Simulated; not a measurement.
# Na$_{2}$Te: levels along high-symmetry lines

```
Te Na
1.0
     0.00000    3.66439    3.66439
     3.66439    0.00000    3.66439
     3.66439    3.66439    0.00000
Te Na
1 2
Direct
  0.00000 0.00000 0.00000
  0.25000 0.25000 0.25000
  0.75000 0.75000 0.75000
```

Atoms are numbered in the order listed.

The structure comes from a relaxation in the same program, started in the fluorite type, and has space group Fm-3m. Whether it is a known phase or the ground state wasn't checked.

No spin–orbit coupling, which matters for the heavy atoms here.

The calculation used an electronic-structure code, DFT, PBE, all-electron LAPW, scalar-relativistic.

Settings: a Γ-centred 9×9×9 k mesh, Fermi–Dirac smearing of 0.03 eV, basis error target 1 meV/atom, no spin polarisation.

Points in fractions of the reciprocal vectors of this cell: Γ (0, 0, 0), X (0.5, 0, 0.5), U (0.625, 0.25, 0.625), K (0.375, 0.375, 0.75), L (0.5, 0.5, 0.5), W (0.5, 0.25, 0.75). The path joins them by straight lines in the order Γ–X–U–K–Γ–L–W–X; legs that retrace an earlier one aren't tabulated. Energies are in eV from the top of the valence band.

Q: Metal or insulator at this level of theory?

A: An insulator or semiconductor: gap 2.03 eV, direct at Γ.

Q: Tabulate bands 18 to 24, counted from the lowest band of the run, along the path.

A: 
```tsv
k (1/Å)	point	band 18	band 19	band 20	band 21	band 22	band 23	band 24
0.00	Γ	-9.14	0.00	0.00	0.00	2.03	5.70	5.70
0.12		-9.13	-0.17	-0.03	-0.03	2.28	5.57	5.79
0.24		-9.09	-0.53	-0.13	-0.13	2.82	5.25	6.04
0.37		-9.04	-0.90	-0.25	-0.25	3.36	4.88	5.72
0.49		-8.97	-1.21	-0.38	-0.38	3.55	4.56	5.76
0.61		-8.91	-1.45	-0.49	-0.49	3.36	4.31	6.40
0.73		-8.87	-1.59	-0.56	-0.56	3.15	4.15	7.19
0.86	X	-8.86	-1.63	-0.58	-0.58	3.06	4.10	7.63
0.90		-8.86	-1.63	-0.60	-0.58	3.08	4.12	7.60
0.94		-8.86	-1.61	-0.64	-0.57	3.13	4.17	7.51
0.99		-8.86	-1.59	-0.71	-0.56	3.21	4.27	7.38
1.03		-8.86	-1.55	-0.79	-0.54	3.30	4.41	7.22
1.07		-8.86	-1.51	-0.89	-0.52	3.41	4.58	7.04
1.12		-8.86	-1.46	-0.98	-0.49	3.52	4.77	6.85
1.16	U	-8.86	-1.40	-1.08	-0.46	3.63	4.95	6.66
1.24		-8.86	-1.36	-1.11	-0.47	3.75	5.04	6.39
1.31		-8.86	-1.34	-1.10	-0.51	3.96	5.09	6.00
1.39		-8.87	-1.34	-1.08	-0.56	4.17	5.03	5.81
1.46		-8.87	-1.34	-1.08	-0.56	4.17	5.03	5.81
1.54		-8.86	-1.34	-1.10	-0.51	3.96	5.09	6.00
1.61		-8.86	-1.36	-1.11	-0.47	3.75	5.04	6.39
1.69	K	-8.86	-1.40	-1.08	-0.46	3.63	4.95	6.66
1.82		-8.88	-1.31	-1.17	-0.35	4.01	5.13	6.13
1.95		-8.91	-1.39	-0.90	-0.24	4.35	4.82	5.70
2.08		-8.97	-1.30	-0.62	-0.13	4.04	5.08	5.43
2.21		-9.03	-1.04	-0.36	-0.06	3.46	5.33	5.57
2.33		-9.09	-0.65	-0.16	-0.02	2.85	5.42	5.87
2.46		-9.13	-0.22	-0.04	0.00	2.30	5.60	5.76
2.59	Γ	-9.14	0.00	0.00	0.00	2.03	5.70	5.70
2.70		-9.13	-0.16	-0.01	-0.01	2.21	5.64	5.75
2.81		-9.10	-0.52	-0.04	-0.04	2.62	5.52	5.84
2.91		-9.06	-0.91	-0.08	-0.08	3.02	5.48	5.86
3.02		-9.01	-1.26	-0.12	-0.12	3.30	5.59	5.75
3.13		-8.97	-1.54	-0.16	-0.16	3.41	5.60	5.60
3.23		-8.94	-1.71	-0.18	-0.18	3.43	5.50	5.50
3.34	L	-8.93	-1.77	-0.19	-0.19	3.44	5.46	5.46
3.42		-8.92	-1.75	-0.26	-0.20	3.54	5.25	5.52
3.51		-8.91	-1.70	-0.43	-0.25	3.81	4.92	5.71
3.60		-8.90	-1.61	-0.65	-0.32	4.16	4.62	6.02
3.68		-8.88	-1.50	-0.87	-0.41	4.39	4.54	6.03
3.77		-8.87	-1.37	-1.04	-0.53	4.24	4.91	5.84
3.86		-8.86	-1.25	-1.15	-0.65	4.15	5.28	5.70
3.94	W	-8.85	-1.19	-1.19	-0.70	4.13	5.65	5.65
4.00		-8.85	-1.30	-1.07	-0.70	4.03	5.29	5.81
4.07		-8.86	-1.39	-0.95	-0.68	3.82	4.96	6.14
4.13		-8.86	-1.48	-0.84	-0.66	3.58	4.67	6.58
4.19		-8.86	-1.54	-0.74	-0.63	3.37	4.43	7.06
4.25		-8.86	-1.59	-0.65	-0.61	3.20	4.25	7.39
4.31		-8.86	-1.62	-0.60	-0.59	3.10	4.13	7.57
4.37	X	-8.86	-1.63	-0.58	-0.58	3.06	4.10	7.63
```

The run behind this (3 atoms in its input) took 20 s on one thread of Arm Neoverse V1, with a peak memory of 0.31 GiB. Command: `dft run input.yaml --threads 1 --pin off --max-ram 3072MiB --backend cpu --events-out ev --progress --plain --runs-dir out`. The host was shared, so the time is rough. The program was a development build.
